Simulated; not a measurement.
Input and command of a calculation (plane waves; scalar-relativistic PAW potentials unless the input names others):

```yaml
crystal:
  lattice:
    - [3.1795708237, 0.0, 0.0]
    - [0.0, 3.1795708237, 0.0]
    - [0.0, 0.0, 3.833972865]
  atoms:
    - { symbol: Ga, position: [0.5, 0.5, 0.5] }
    - { symbol: As, position: [0.0, 0.0, 0.0] }
basis:
  ecutwfc: 420
kpoints:
  mp_grid: { grid: [18, 17, 15] }
hamiltonian:
  xc: pbe
scf:
  occupations: { method: gaussian, width: 0.1 }
  max_iter: 80
output:
  forces: true
  eigenvalues: true
  stress: true
```

```bash
dft run input.yaml --threads 1 --pin off --max-ram 2560MiB --backend cpu --events-out ev --progress --plain --runs-dir out
```

Abridged log:
```
Basis set: ecut = 420 eV, 773 PW (Γ), exchange–correlation on 48×48×54 points (8 copies of the dense FFT grid, shifted against one another)
Bands: 18, of which v1, the nominal top of the filled ones, is band 14 counted from 1 (13 counted from 0)
Symmetry: 8 space group operations
k-points: 720 of 4590
SCF iter   1: F=—  HF=-8638.784258 eV  |F-HF|=—  |Δ(HF+E_count)|=         —  Δρ=2.05e-3  dr2=3.07e-3  ethr=1.77e-3  ⟨swp⟩=5.0  Hψ=58596  notcnv=0
SCF iter   2: F=—  HF=-8638.783422 eV  |F-HF|=—  |Δ(HF+E_count)|=   8.36e-4  Δρ=1.15e-3  dr2=1.16e-3  ethr=1.10e-5  ⟨swp⟩=1.1  Hψ=18860  notcnv=0
SCF iter   3: F=—  HF=-8638.783222 eV  |F-HF|=—  |Δ(HF+E_count)|=   2.00e-4  Δρ=4.74e-4  dr2=9.21e-5  ethr=4.13e-6  ⟨swp⟩=2.3  Hψ=20328  notcnv=0
SCF iter   4: F=—  HF=-8638.783120 eV  |F-HF|=—  |Δ(HF+E_count)|=   1.02e-4  Δρ=1.67e-4  dr2=1.61e-5  ethr=3.29e-7  ⟨swp⟩=2.0  Hψ=22781  notcnv=0
SCF iter   5: F=—  HF=-8638.783118 eV  |F-HF|=—  |Δ(HF+E_count)|=   1.89e-6  Δρ=7.44e-5  dr2=2.39e-6  ethr=5.75e-8  ⟨swp⟩=2.1  Hψ=21051  notcnv=0
SCF iter   6: F=—  HF=-8638.783118 eV  |F-HF|=—  |Δ(HF+E_count)|=  9.40e-10  Δρ=2.58e-5  dr2=2.78e-7  ethr=8.55e-9  ⟨swp⟩=2.1  Hψ=22344  notcnv=0
SCF iter   7: F=-8638.783118 eV  HF=-8638.783118 eV  |F-HF|=7.72e-8  |Δ(HF+E_count)|=   1.19e-7  Δρ=1.11e-5  dr2=3.69e-8  ethr=3.57e-10  ⟨swp⟩=5.9  Hψ=59751  notcnv=0
SCF 1 converged in 7 iterations: F = -8638.783118 eV  dr2 = 3.69e-8
SCF converged after 7 iterations
Free energy (F): -8638.783118 eV
Harris-Foulkes:  -8638.783118 eV  (|F-HF|=7.72e-8)
Internal energy: -8638.778079 eV  (E = F + TS)
E sigma→0 (E₀):  -8638.780598 eV
Entropy (-TS):   -0.005038 eV (-2.519 meV/atom)
Fermi energy:    10.729913 eV
--- Forces (eV/Å), atoms counted from 1 ---
  atom   1  Ga     0.00000000     0.00000000     0.00000000
  atom   2  As     0.00000000     0.00000000     0.00000000
--- Stress (GPa, compression-positive) ---
       -0.006632       0.000000       0.000000
        0.000000       0.213994       0.000000
        0.000000       0.000000      -0.230352
  P = ⅓ Tr σ = -0.0077 GPa (-0.077 kbar)
```

Task: What should be changed?

Result: The fault is a mesh that breaks the symmetry (kpoints.mp_grid.grid: [18, 18, 14] → [18, 17, 15], the first being the value of the sound run). Setting it back cures it. The log, from which this was withheld above, says: «Warning: crystal.symmetry: narrowed to the stabiliser of the k-point mesh — unitary ops 16 → 8; excluded 8 operations that carry a point of the 18×17×15 mesh (shift [0, 0, 0]) off the mesh (the run samples exactly the mesh kpoints.mp_grid names, as under crystal.symmetry.detect: false, and its converged state has the mesh's symmetry, not the crystal's; ε∞ …» The run converged all the same, with an energy at zero smearing 1.08 meV/atom above the reference's, pressure -0.01 GPa, largest force 0.000 eV/Å, no gap on the mesh, so convergence alone doesn't show that an input is right. A reference run on usual settings, whose relaxation ended at this geometry, converged, and the end of its own relaxation has pressure 0.01 GPa, largest force 0.000 eV/Å, no gap on the mesh.

It took 12 s on 1 thread of Intel(R) Xeon(R) 6975P-C (Granite Rapids) (shared host), peak memory 0.69 GiB.